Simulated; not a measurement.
A run of the program is set up as follows.

File input.yaml:

```yaml
crystal:
  lattice:
    - [0.0, 2.7753, 2.7753]
    - [2.7753, 0.0, 2.7753]
    - [2.7753, 2.7753, 0.0]
  atoms:
    - { symbol: Ti, position: [0.5, 0.5, 0.5] }
    - { symbol: P, position: [0.25, 0.25, 0.25] }
hamiltonian:
  xc: { exchange: r2scan, correlation: r2scan, exx: { coeff: 0.5 } }
  pseudopotentials: { kind: paw }
kpoints:
  mp_grid: { grid: [5, 5, 5] }
scf:
  occupations: { method: fermi_dirac, width: 0.05 }
output:
  forces: true
  stress: true
  eigenvalues: true
```

Potentials or basis: built-in PAW.

The run is started by

```bash
$ dft run input.yaml --threads 2 --pin off --max-ram 5632MiB --backend cpu --events-out ev --progress --plain --runs-dir out
```

Task: Estimate the band gap on the k mesh.

Result: None (metal or under the smearing width).

Task: What does it give for the pressure?

Result: -4.4 GPa.

Caveat: the k mesh is coarse (spacing up to 0.39 Å⁻¹), so the values aren't converged, least of all with exact exchange; the PAW data sets come from PBE, with cores solved anew for the run's functional, which leaves a small shift of forces and pressure; the thresholds are loose for stress.

Cost: the run behind this (2 atoms in its input) took 12 s of wall time on 2 threads of AMD EPYC 9R45 (Zen 5), with a peak memory of 1.2 GiB. The host was shared with other jobs. The program was a development build.
